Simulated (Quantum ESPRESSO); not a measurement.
# GaSb (F-43m): modes at Γ and the response to a field, part 2 of 4

Which modes does GaSb (F-43m) have at the zone centre?

Quantum ESPRESSO 7.5; DFT LDA, scalar-relativistic, plane waves, GBRV ultrasoft pseudopotentials.

So far. Step 2 (A probe with smearing): A gap of 0.46 eV opens on this mesh, so the crystal is taken as an insulator; the start stands at -1.9 GPa. Step 4 (Ground state): The cell stands at -0.072 GPa, close enough for phonons.

The database entry behind the starting cell differs from later determinations by our own check (about 0.4 % long), so it need not match the best structure at ambient conditions.

### 5. Zone-centre response

At q = 0 one unit cell holds all displacements; symmetry groups them into irreducible representations that are solved one by one. The response to a field gives ε∞ and the Born charges, which polar modes need.

Input file ph.in:

```
phonons
&INPUTPH
  prefix = 'x'
  outdir = './tmp'
  fildyn = 'g.dyn'
  tr2_ph = 1.0d-18
  epsil  = .true.
/
0.000000000000 0.000000000000 0.000000000000
```

The run is started by

```bash
$ OMP_NUM_THREADS=1 mpirun -n 4 ph.x -nk 4 -in ph.in > ph.out
```

The program printed:

```text
[banners, grids, parts of the stress and lines that vanish by symmetry left out]
[banner, memory and clock lines left out]
Program PHONON v.7.5

     ./tmp/x.save/

     IMPORTANT: XC functional enforced from input :
     Exchange-correlation= PZ
                           (   1   1   0   0   0   0   0)
     Any further DFT definition will be discarded
     Please, verify this is what you really want

     G-vector sticks info

     Check: negative core charge=   -0.000001
     Reading collected, re-writing distributed wavefunctions in ./tmp/

     Number and degeneracy of irreps per q-point
       N         xq(1)         xq(2)         xq(3)   N irreps
       1   0.000000000   0.000000000   0.000000000       2
        3   3

     Calculation of q =    0.0000000   0.0000000   0.0000000

     phonons

     bravais-lattice index     =            2
     lattice parameter (alat)  =      11.4277  a.u.
     unit-cell volume          =     373.0948 (a.u.)^3
     number of atoms/cell      =            2
     number of atomic types    =            2
     kinetic-energy cut-off    =      50.0000  Ry
     charge density cut-off    =     400.0000  Ry
     convergence threshold     =      1.0E-18
     beta                      =       0.7000
     number of iterations used =            4
     Exchange-correlation= PZ
                           (   1   1   0   0   0   0   0)

     celldm(1)=   11.42772  celldm(2)=    0.00000  celldm(3)=    0.00000
     celldm(4)=    0.00000  celldm(5)=    0.00000  celldm(6)=    0.00000

     crystal axes: (cart. coord. in units of alat)
               a(1) = ( -0.5000  0.0000  0.5000 )
               a(2) = (  0.0000  0.5000  0.5000 )
               a(3) = ( -0.5000  0.5000  0.0000 )

     reciprocal axes: (cart. coord. in units 2 pi/alat)
               b(1) = ( -1.0000 -1.0000  1.0000 )
               b(2) = (  1.0000  1.0000  1.0000 )
               b(3) = ( -1.0000  1.0000 -1.0000 )

     Atoms inside the unit cell:

     Cartesian axes

     site n.  atom      mass           positions (alat units)
        1  Ga     69.7230   tau(    1) = (    0.00000    0.00000    0.00000  )
        2  Sb    121.7600   tau(    2) = (   -0.25000    0.25000    0.25000  )

     Computing dynamical matrix for
                    q = (   0.0000000   0.0000000   0.0000000 )

     25 Sym.Ops. (with q -> -q+G )

     G cutoff = 1323.1823  (  50557 G-vectors)     FFT grid: ( 54, 54, 54)
     G cutoff =  661.5911  (  17933 G-vectors)  smooth grid: ( 40, 40, 40)
     number of k points=    60
                       cart. coord. in units 2pi/alat
        k(    1) = (  -0.0625000   0.0625000   0.0625000), wk =   0.0078125
        k(    2) = (  -0.1875000   0.1875000  -0.0625000), wk =   0.0234375
        k(    3) = (  -0.3125000   0.3125000  -0.1875000), wk =   0.0234375
        [... further k-points left out ...]

     PseudoPot. # 1 for Ga read from file:
     ./pseudo/Ga.upf
     Pseudo is Ultrasoft + core correction, Zval = 19.0
     Using radial grid of  871 points,  6 beta functions with:
                l(1) =   0
                l(2) =   0
                l(3) =   1
                l(4) =   1
                l(5) =   2
                l(6) =   2
     Q(r) pseudized with  8 coefficients,  rinner =    1.250   1.250   1.250
                                                       1.250   1.250

     PseudoPot. # 2 for Sb read from file:
     ./pseudo/Sb.upf
     Pseudo is Ultrasoft + core correction, Zval = 15.0
     Using radial grid of  891 points,  6 beta functions with:
                l(1) =   0
                l(2) =   0
                l(3) =   1
                l(4) =   1
                l(5) =   2
                l(6) =   2
     Q(r) pseudized with  8 coefficients,  rinner =    1.350   1.350   1.350
                                                       1.350   1.350

     Mode symmetry, T_d (-43m)  point group:

     Electric field:
     Dielectric constant
     Born effective charges as d Force / d E

     Atomic displacements:
     There are    2 irreducible representations

     Representation     1      3 modes -  To be done

     Representation     2      3 modes -  To be done

     Alpha used in Ewald sum =   2.8000

     Electric Fields Calculation

      iter #   1   av.it.:   9.0
      thresh= 1.000E-02 alpha_mix =  0.700 |ddv_scf|^2 =  6.021E-08

      iter #   2   av.it.:  21.6
      thresh= 2.454E-05 alpha_mix =  0.700 |ddv_scf|^2 =  3.829E-09

      iter #   3   av.it.:  21.1
      thresh= 6.188E-06 alpha_mix =  0.700 |ddv_scf|^2 =  7.728E-11

      iter #   4   av.it.:  21.7
      thresh= 8.791E-07 alpha_mix =  0.700 |ddv_scf|^2 =  1.498E-12

      iter #   5   av.it.:  20.8
      thresh= 1.224E-07 alpha_mix =  0.700 |ddv_scf|^2 =  3.269E-14

      iter #   6   av.it.:  21.4
      thresh= 1.808E-08 alpha_mix =  0.700 |ddv_scf|^2 =  9.386E-17

      iter #   7   av.it.:  22.3
      thresh= 9.688E-10 alpha_mix =  0.700 |ddv_scf|^2 =  5.312E-18

      iter #   8   av.it.:  22.2
      thresh= 2.305E-10 alpha_mix =  0.700 |ddv_scf|^2 =  4.327E-20

     End of electric fields calculation

          Dielectric constant in cartesian axis

          (      19.051085823      -0.000000000      -0.000000000 )
          (      -0.000000000      19.051085823       0.000000000 )
          (      -0.000000000       0.000000000      19.051085823 )

          Effective charges (d Force / dE) in cartesian axis without acoustic sum rule applied (asr)

           atom    1  Ga    Mean Z*:        1.66796
      Ex  (        1.66796        0.00000       -0.00000 )
      Ey  (        0.00000        1.66796        0.00000 )
      Ez  (       -0.00000        0.00000        1.66796 )
           atom    2  Sb    Mean Z*:       -1.68069
      Ex  (       -1.68069        0.00000        0.00000 )
      Ey  (        0.00000       -1.68069        0.00000 )
      Ez  (        0.00000        0.00000       -1.68069 )

          Effective charges Sum: Mean:       -0.01272
             -0.01272        0.00000       -0.00000
              0.00000       -0.01272        0.00000
              0.00000        0.00000       -0.01272

          Effective charges (d Force / dE) in cartesian axis with asr applied:
           atom    1  Ga    Mean Z*:        1.67432
      E*x (        1.67432        0.00000       -0.00000 )
      E*y (        0.00000        1.67432        0.00000 )
      E*z (       -0.00000       -0.00000        1.67432 )
           atom    2  Sb    Mean Z*:       -1.67432
      E*x (       -1.67432       -0.00000        0.00000 )
      E*y (       -0.00000       -1.67432        0.00000 )
      E*z (        0.00000        0.00000       -1.67432 )

     Representation #   1 modes #   1   2   3

     Self-consistent Calculation

      iter #   1   av.it.:  10.7
      thresh= 1.000E-02 alpha_mix =  0.700 |ddv_scf|^2 =  1.271E-06

      iter #   2   av.it.:  21.7
      thresh= 1.127E-04 alpha_mix =  0.700 |ddv_scf|^2 =  1.609E-07

      iter #   3   av.it.:  21.4
      thresh= 4.011E-05 alpha_mix =  0.700 |ddv_scf|^2 =  1.827E-10

      iter #   4   av.it.:  22.2
      thresh= 1.352E-06 alpha_mix =  0.700 |ddv_scf|^2 =  2.305E-12

      iter #   5   av.it.:  22.6
      thresh= 1.518E-07 alpha_mix =  0.700 |ddv_scf|^2 =  9.325E-14

      iter #   6   av.it.:  22.6
      thresh= 3.054E-08 alpha_mix =  0.700 |ddv_scf|^2 =  1.280E-15

[...]
End of self-consistent calculation

     Convergence has been achieved

     Representation #   2 modes #   4   5   6

     Self-consistent Calculation

[...]
iter #   3   av.it.:  22.1
      thresh= 3.814E-05 alpha_mix =  0.700 |ddv_scf|^2 =  1.803E-09

      iter #   4   av.it.:  22.9
      thresh= 4.247E-06 alpha_mix =  0.700 |ddv_scf|^2 =  6.205E-12

      iter #   5   av.it.:  22.9
      thresh= 2.491E-07 alpha_mix =  0.700 |ddv_scf|^2 =  1.163E-13

      iter #   6   av.it.:  22.6
      thresh= 3.410E-08 alpha_mix =  0.700 |ddv_scf|^2 =  1.084E-15

      iter #   7   av.it.:  22.5
      thresh= 3.292E-09 alpha_mix =  0.700 |ddv_scf|^2 =  1.144E-16

      iter #   8   av.it.:  21.9
      thresh= 1.070E-09 alpha_mix =  0.700 |ddv_scf|^2 =  3.079E-18

      iter #   9   av.it.:  23.1
      thresh= 1.755E-10 alpha_mix =  0.700 |ddv_scf|^2 =  2.632E-20

     End of self-consistent calculation

     Convergence has been achieved

     Number of q in the star =    1
     List of q in the star:
          1   0.000000000   0.000000000   0.000000000

          Dielectric constant in cartesian axis

          (      19.051085823      -0.000000000      -0.000000000 )
          (      -0.000000000      19.051085823       0.000000000 )
          (      -0.000000000       0.000000000      19.051085823 )

          Effective charges (d Force / dE) in cartesian axis without acoustic sum rule applied (asr)

           atom    1  Ga    Mean Z*:        1.66796
      Ex  (        1.66796        0.00000       -0.00000 )
      Ey  (        0.00000        1.66796        0.00000 )
      Ez  (       -0.00000        0.00000        1.66796 )
           atom    2  Sb    Mean Z*:       -1.68069
      Ex  (       -1.68069        0.00000        0.00000 )
      Ey  (        0.00000       -1.68069        0.00000 )
      Ez  (        0.00000        0.00000       -1.68069 )

          Effective charges Sum: Mean:       -0.01272
             -0.01272        0.00000       -0.00000
              0.00000       -0.01272        0.00000
              0.00000        0.00000       -0.01272

          Effective charges (d Force / dE) in cartesian axis with asr applied:
           atom    1  Ga    Mean Z*:        1.67432
      E*x (        1.67432        0.00000       -0.00000 )
      E*y (        0.00000        1.67432        0.00000 )
      E*z (       -0.00000       -0.00000        1.67432 )
           atom    2  Sb    Mean Z*:       -1.67432
      E*x (       -1.67432       -0.00000        0.00000 )
      E*y (       -0.00000       -1.67432        0.00000 )
      E*z (        0.00000        0.00000       -1.67432 )

     Diagonalizing the dynamical matrix

     q = (    0.000000000   0.000000000   0.000000000 )

 **************************************************************************
     freq (    1) =      -0.223506 [THz] =      -7.455354 [cm-1]
     freq (    2) =      -0.223506 [THz] =      -7.455354 [cm-1]
     freq (    3) =      -0.223506 [THz] =      -7.455354 [cm-1]
     freq (    4) =       6.792438 [THz] =     226.571359 [cm-1]
     freq (    5) =       6.792438 [THz] =     226.571359 [cm-1]
     freq (    6) =       6.792438 [THz] =     226.571359 [cm-1]
 **************************************************************************

     Mode symmetry, T_d (-43m)  point group:

     freq (   1-   3) =         -7.5  [cm-1]   --> T_2  G_15 P_4   I+R
     freq (   4-   6) =        226.6  [cm-1]   --> T_2  G_15 P_4   I+R
```

Wall time 9.5 min (4 MPI ranks of Arm Neoverse V2, shared host); 38 min of CPU time.

Read from the output:

```yaml
miss_of_the_charge_sum_rule: 0.01273 e
largest_acoustic_frequency_at_the_zone_centre_before_the_sum_rule: -7.46 cm⁻¹
highest_optical_zone_centre_mode_no_lo_to_term: 226.6 cm⁻¹
lowest_optical_zone_centre_mode: 226.6 cm⁻¹
mean_high_frequency_dielectric_constant: 19.05
largest_born_charge_in_size_third_of_the_trace: 1.681 e
```

Born charge (rows field, columns displacement), before the sum rule (e), principal values of the symmetric part by kind of site:

```tsv
atom	atoms with these values	low	middle	high	mean
Ga1	1	1.67	1.67	1.67	1.67
Sb2	1	-1.68	-1.68	-1.68	-1.68
```

In full for Ga1:

```
1.67 0.00 0.00
0.00 1.67 0.00
0.00 0.00 1.67
```

High-frequency dielectric tensor:

```
19.05  0.00  0.00
 0.00 19.05  0.00
 0.00  0.00 19.05
```

The acoustic modes at Γ come out as far as 7.5 cm⁻¹ from zero, where they should vanish, a small numerical error; the Born charges miss their sum rule by 0.013 e, which is good.

### 6. Modes with the sum rule

A rigid shift of the crystal must cost nothing, but grids and finite bases break this; the acoustic sum rule is imposed before the matrix is diagonalised again. With Born charges the intensities follow, and the static dielectric tensor.

Input file dynmat.in:

```
&INPUT
  fildyn = 'g.dyn'
  asr    = 'simple'
  fileig = 'dynmat.eig'
  lperm  = .true.
/
```

The run is started by

```bash
$ dynmat.x -in dynmat.in > dynmat.out
```

The program printed:

```text
[banner, memory and clock lines left out]
Program DYNMAT v.7.5

     Reading Dynamical Matrix from file g.dyn
     ...Force constants read
     ...epsilon and Z* read
     A direction for q was not specified:TO-LO splitting will be absent

     Polarizability (A^3 units)
     multiply by 0.142510 for Clausius-Mossotti correction
        79.417463   -0.000000   -0.000000
        -0.000000   79.417463    0.000000
        -0.000000    0.000000   79.417463

     IR activities are in (D/A)^2/amu units

# mode   [cm-1]    [THz]      IR
    1     -0.00   -0.0000    0.0000
    2     -0.00   -0.0000    0.0000
    3      0.00    0.0000    0.0000
    4    226.70    6.7964    1.4588
    5    226.70    6.7964    1.4588
    6    226.70    6.7964    1.4588

Electronic dielectric permittivity tensor (relative, adimensional)
        19.051086   -0.000000   -0.000000
        -0.000000   19.051086    0.000000
        -0.000000    0.000000   19.051086

 ... with zone-center polar mode contributions
        20.146084    0.000000    0.000000
         0.000000   20.146084    0.000000
         0.000000    0.000000   20.146084
```

Elapsed: 0.47 s, on 1 thread.

Read from the output:

```
highest optical zone-centre mode (no LO-TO term) : 226.7 cm⁻¹
lowest optical zone-centre mode                  : 226.7 cm⁻¹
mean static dielectric constant                  : 20.15
```

Unit eigenvectors of the mass-weighted matrix after the sum rule; no LO-TO term. The modes at Γ (shares of kinetic energy by element, %):

```tsv
mode	frequency (cm⁻¹)	symmetry	Ga %	Sb %
1	0.0	acoustic	36	64
2	0.0	acoustic	36	64
3	0.0	acoustic	36	64
4	226.7	T2	64	36
5	226.7	T2	64	36
6	226.7	T2	64	36
```

Displacements in mode 4 (226.7 cm⁻¹), the largest set to 1:
```
Ga1  0.00  0.00  1.00
Sb2  0.00  0.00 -0.57
```

Degenerate modes summed, no LO-TO term. Lines of the infrared spectrum (strongest = 100):

```tsv
position (cm⁻¹)	lines merged	label	IR intensity, relative
227	3	T2	100
```

Static dielectric tensor (ions relaxed, fixed cell):

```
20.15  0.00  0.00
 0.00 20.15  0.00
 0.00  0.00 20.15
```

The rule moves no optical mode by more than 0.2 cm⁻¹.

### 7. Modes along a direction of q (1 0 0)

A longitudinal polar mode sets up a macroscopic field that stiffens it; the term hangs on the direction from which q goes to zero.

Input file dynmat.in:

```
&INPUT
  fildyn = 'g.dyn'
  asr    = 'simple'
  fileig = 'dynmat.eig'
  q(1)   = 1.0
  q(2)   = 0.0
  q(3)   = 0.0
/
```

The run is started by

```bash
$ dynmat.x -in dynmat.in > dynmat.out
```

The program printed:

```text
[banner, memory and clock lines left out]
Program DYNMAT v.7.5

     Reading Dynamical Matrix from file g.dyn
     ...Force constants read
     ...epsilon and Z* read

     Polarizability (A^3 units)
     multiply by 0.142510 for Clausius-Mossotti correction
        79.417463   -0.000000   -0.000000
        -0.000000   79.417463    0.000000
        -0.000000    0.000000   79.417463

     IR activities are in (D/A)^2/amu units

# mode   [cm-1]    [THz]      IR
    1     -0.00   -0.0000    0.0000
    2      0.00    0.0000    0.0000
    3      0.00    0.0000    0.0000
    4    226.70    6.7964    1.4588
    5    226.70    6.7964    1.4588
    6    233.13    6.9890    1.4588
```

Elapsed: 0.47 s, on 1 thread.

This step gave:

```yaml
highest_mode_moved_by_the_lo_to_term: 233.1 cm⁻¹
```

Zone-centre frequencies as printed; negative means imaginary. Modes:

```tsv
mode	frequency (cm⁻¹)
1	0
2	0
3	0
4	226.7
5	226.7
6	233.1
```

The field moves one mode, from 227 to 233 cm⁻¹; the others stay.

### 8. Self-consistent run for the response, volume × 0.94

Bonds stiffen under compression, so frequencies follow the volume; the atoms are not relaxed anew.

Input file scf.in:

```
&CONTROL
  calculation = 'scf'
  prefix      = 'x'
  outdir      = './tmp'
  pseudo_dir  = './pseudo'
  tprnfor     = .true.
  tstress     = .true.
/
&SYSTEM
  ibrav       = 2
  celldm(1)   = 11.1944389
  nat         = 2
  ntyp        = 2
  ecutwfc     = 50.0
  ecutrho     = 400.0
  occupations = 'fixed'
  nbnd        = 19
/
&ELECTRONS
  conv_thr         = 1.0d-12
  mixing_beta      = 0.7
  electron_maxstep = 100
/
ATOMIC_SPECIES
 Ga     69.7230  Ga.upf
 Sb    121.7600  Sb.upf
ATOMIC_POSITIONS crystal
 Ga     0.000000000   0.000000000   0.000000000
 Sb     0.250000000   0.250000000   0.250000000
K_POINTS automatic
 8 8 8 1 1 1
```

The run is started by

```bash
$ OMP_NUM_THREADS=1 mpirun -n 4 pw.x -nk 4 -in scf.in > scf.out
```

The program printed:

```text
[banners, grids, parts of the stress and lines that vanish by symmetry left out]
[banner, memory and clock lines left out]
Program PWSCF v.7.5

[...]
kinetic-energy cutoff     =      50.0000  Ry
     charge density cutoff     =     400.0000  Ry
     scf convergence threshold =      1.0E-12
[...]
Exchange-correlation=  SLA  PZ   NOGX NOGC
                           (   1   1   0   0   0   0   0)
[...]
24 Sym. Ops. (no inversion) found
[...]
number of k points=    60
[...]
End of self-consistent calculation
[...]
highest occupied, lowest unoccupied level (ev):     9.2224    9.8371
!    total energy              =    -599.55978505 Ry
[...]
convergence has been achieved in  20 iterations
[...]
atom    1 type  1   force =    -0.00000000    0.00000000   -0.00000000
     atom    2 type  2   force =    -0.00000000    0.00000000   -0.00000000
     Total force =     0.000000     Total SCF correction =     0.000000
[...]
total   stress  (Ry/bohr**3)                   (kbar)     P=       39.55
[...]
XML data file, charge density, pseudopotentials, collected wavefunctions
```

Wall time 21 s (4 MPI ranks); 84 s of CPU time.

Read from the output:

| Item | Value |
| --- | --- |
| volume per atom | 25.98 Å³ |
| pressure | 3.955 GPa |
| gap on the k-mesh | 0.6147 eV |

(Continued in part 3 of 4.)

[Host names and launcher messages were left out of these logs when they were recorded.]

[Logs are printed without paths, hosts, clocks, repeated set-up lines and the standing remarks that a program may print on its own settings, such as how far it seeks lower states.]

[Hosts, paths, dates, database ids (printed as entryN), source tags and the programs' standing remarks are cut or masked in the printed files.]
